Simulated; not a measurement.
Crystal: SiC.

```xyz
2
Lattice="0.0000 2.4175 2.4175 2.4175 0.0000 2.4175 2.4175 2.4175 0.0000" Properties=species:S:1:pos:R:3 pbc="T T T"
Si    0.0000    0.0000    0.0000
C     2.4175    2.4175    2.4175
```

The cell was built by a generator and needn't be a form met in nature.

```yaml
Program: an electronic-structure code
Task: relaxation of cell and atoms
Functional: revPBE
Potentials_or_basis: built-in PAW
Cutoff: "420 eV (not typed: the program's choice for these potentials)"
k_mesh: 10 × 10 × 10
Occupations: fermi-dirac, width 0.05 eV
Spin: no spin polarisation
```

At the start: volume 14.13 Å³/atom.

Problem. Where does the relaxation end?

Solution. It ends after 10 steps and the volume is 8.47 Å³/atom (-40.1 %); space group Fm-3m (No. 225, to 0.05 Å).

The path:
| step | energy change (eV) | largest force (eV/Å) | volume (Å³) |
| --- | --- | --- | --- |
| 1 | 0.0000 | 0.0000 | 28.26 |
| 2 | -0.9218 | 0.0000 | 24.32 |
| 3 | -1.6959 | 0.0000 | 20.77 |
| 4 | -2.1390 | 0.0000 | 17.58 |
| 5 | -2.1553 | 0.0000 | 17.01 |
| 6 | -2.1555 | 0.0000 | 16.96 |
| 7 | -2.1555 | 0.0000 | 16.96 |
| 8 | -2.1532 | 0.0000 | 16.96 |
| 9 | -2.1532 | 0.0000 | 16.94 |
| 10 | -2.1531 | 0.0000 | 16.94 |

Final structure:
```
CELL_PARAMETERS angstrom
0.00000 2.03834 2.03834
2.03834 0.00000 2.03834
2.03834 2.03834 0.00000
ATOMIC_POSITIONS crystal
Si 0.00000 0.00000 0.00000
C 0.50000 0.50000 0.50000
```

Caveat: the volume moved by over 15 %; the plane-wave basis is chosen anew once the cell has moved, so the energies of steps on either side of that aren't comparable; the PAW data sets come from PBE, with cores solved anew for the run's functional, which leaves a small shift of forces and pressure.

Timing: the revPBE cell relaxation behind this (2 atoms in its input) needed 4.2 s on 2 threads of Arm Neoverse V2, with a peak memory of 0.28 GiB. Launch command: `dft run input.yaml --threads 2 --pin off --max-ram 5632MiB --backend cpu --events-out ev --progress --plain --runs-dir out`. The host was shared, and the program was a development build.
